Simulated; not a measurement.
Method: DFT PBE, scalar-relativistic, plane waves, PAW. All cells share a 420 eV cutoff and Γ-centred k meshes spaced at most about 0.3 Å⁻¹ (about 0.25 or finer for metals, 2π included). Spin is collinear in cells that carry moments; the others ran without spin or lost their moments.

Each guess is relaxed in cell and atoms at zero pressure, on a coarse mesh first where it starts far from rest and then on a converged one. The steps can't lower the symmetry of the start, but it can rise. Energies are static (0 K, no zero-point motion).

Two unrelaxed guesses for Sc3Ge:

A.

```
CELL_PARAMETERS angstrom
2.99428 0.00000 0.00000
0.00000 2.99428 0.00000
0.00000 0.00000 8.09717
ATOMIC_POSITIONS crystal
Sc 0.00000 0.00000 0.50000
Sc 0.50000 0.50000 0.22612
Sc 0.50000 0.50000 0.77388
Ge 0.00000 0.00000 0.00000
```

B.

```
CELL_PARAMETERS angstrom
0.00000 3.33003 3.33003
3.33003 0.00000 3.33003
3.33003 3.33003 0.00000
ATOMIC_POSITIONS crystal
Sc 0.00000 0.00000 0.00000
Sc 0.25000 0.25000 0.25000
Sc 0.75000 0.75000 0.75000
Ge 0.50000 0.50000 0.50000
```

Question: Which guess leads to the lower structure, and by how much?

Answer: A ends lower, by 108 meV/atom. A: P4/mmm at 18.1 Å³/atom → P4/mmm at 21.9 Å³/atom; B: Fm-3m at 18.5 Å³/atom → Fm-3m (BiF3 (D0_3) type) at 20.6 Å³/atom. Counting Sc atoms around Ge (those within 1.25 times the shortest such distance or 1.15 times the sum of covalent radii; a plus sign parts nearer from farther groups), the end of A has Ge 8 and the end of B has Ge 8+6. End of A. Conventional cell: a = 3.335 Å, c = 7.879 Å. Sc on a site of symmetry 4/mmm is surrounded by 12 Sc at 3.26–3.34 Å and 2 Ge at 3.94 Å; Sc on a site of symmetry 4mm has 4 Ge at 2.90 Å and 9 Sc at 3.26–3.38 Å; Ge is surrounded by 8 Sc at 2.90 Å, 4 Ge at 3.34 Å and 2 Sc at 3.94 Å. End of B. Conventional cell: a = 6.904 Å. Sc on a site of symmetry m-3m is surrounded by 8 Sc at 2.99 Å and 6 Ge at 3.45 Å; Sc on a site of symmetry -43m has 4 Ge at 2.99 Å, 4 Sc at 2.99 Å and 6 Sc at 3.45 Å; around Ge lie 8 Sc at 2.99 Å and 6 Sc at 3.45 Å.

Cells without such a test can be saddle points. Shaken at random and relaxed again, the end of A falls into a cell with space group Pmma (No. 51), 39 meV/atom lower, so it is a saddle point or a shallow minimum. Neither end is the lowest form computed: that has the Cu3Au (L1_2) type, space group Pm-3m (No. 221) and lies 82 meV/atom below the better end. The magnetic state reached may not be the lowest. Some types were kept out of the candidates beforehand, so the set may lack a known form.
